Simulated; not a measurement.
## Computed properties of B₂AsN (ordering on zincblende)

All numbers come from an electronic-structure code. These are computed values for a non-magnetic cell that may be hypothetical; none is a measurement.

The cell is B₂AsN as one 8-atom ordering (Cm) on the zincblende lattice; cell and atoms were relaxed with r2SCAN. Space group Cm (No. 8), monoclinic; a = 9.782 Å, b = 3.002 Å, c = 5.226 Å, β = 100.1° in the conventional setting, 9.44 Å³ an atom. Around N lie 4 B at 1.59–1.74 Å; around As lie 4 B at 1.99–2.06 Å; around N lie 4 B at 1.56–1.77 Å; around B lie 2 N at 1.74 Å and 2 As at 2.00–2.06 Å; around B lie 2 N at 1.65–1.66 Å and 2 As at 1.99 Å; around B lie 3 N at 1.59–1.77 Å and 1 As at 2.06 Å; around B lie 1 N at 1.56 Å and 3 As at 1.99–2.00 Å.

```
N As B
1.0
     4.89114   -1.50116   -0.01394
     4.89114    1.50116   -0.01394
    -0.90373    0.00000    5.14698
N As B
2 2 4
Cartesian
  0.0291 0.0000 0.1649
  7.0697 0.0000 1.1671
  4.4095 0.0000 2.5445
  1.8144 0.0000 3.8634
  3.7131 0.0000 4.4786
  8.7043 0.0000 1.3761
  1.5992 0.0000 0.4451
  6.4070 0.0000 2.5836
```

Gaps on the r2SCAN cell, each the least over its mesh and the special points:
```
  level  k mesh  gap (eV)      kind   edges  least direct gap (eV)       rough cost
    PBE   8×8×6      0.16  indirect  Γ → Y₂                   0.39  30 core-seconds
PBE+SOC   8×8×6      0.16  indirect  Γ → Y₂                   0.39   3 core-minutes
 r2SCAN   8×8×6      0.36  indirect  Γ → Y₂                   0.60  60 core-seconds
  HSE06   6×6×4      0.91  indirect  Γ → Y₂                   1.13   9 core-minutes
   PBE0   6×6×4      1.61  indirect  Γ → Y₂                   1.84   9 core-minutes
```
PBE, PBE+SOC: smearing of 0.02 eV; the others have fixed occupations.
Wave cutoffs: 420 eV, 500 eV (r2SCAN).
Costs come from shared machines and give only the order; PBE's includes the band path. The runs had 4 threads of Arm Neoverse V2 (shared host).

The HSE06 gap is indirect, 0.91 eV (Γ to Y₂), below the direct gap of 1.13 eV at Y₂. Spin-orbit coupling changes the PBE gap by +0.001 eV, to 0.16 eV.

r2SCAN covers 27 % of the step from PBE to HSE06, while HSE06 needs about 9 times r2SCAN's rough cost (on a coarser mesh). Spin-orbit coupling moves the least or the direct gap by up to 0.01 eV, so it can be left out where a tenth of an eV counts. Among these functionals the gap stays indirect.

Only the levels marked +SOC include spin-orbit coupling.

Small gaps with spin-orbit coupling can be splittings of inverted bands, not the fundamental gap; semilocal functionals often invert bands that the real crystal keeps in order.
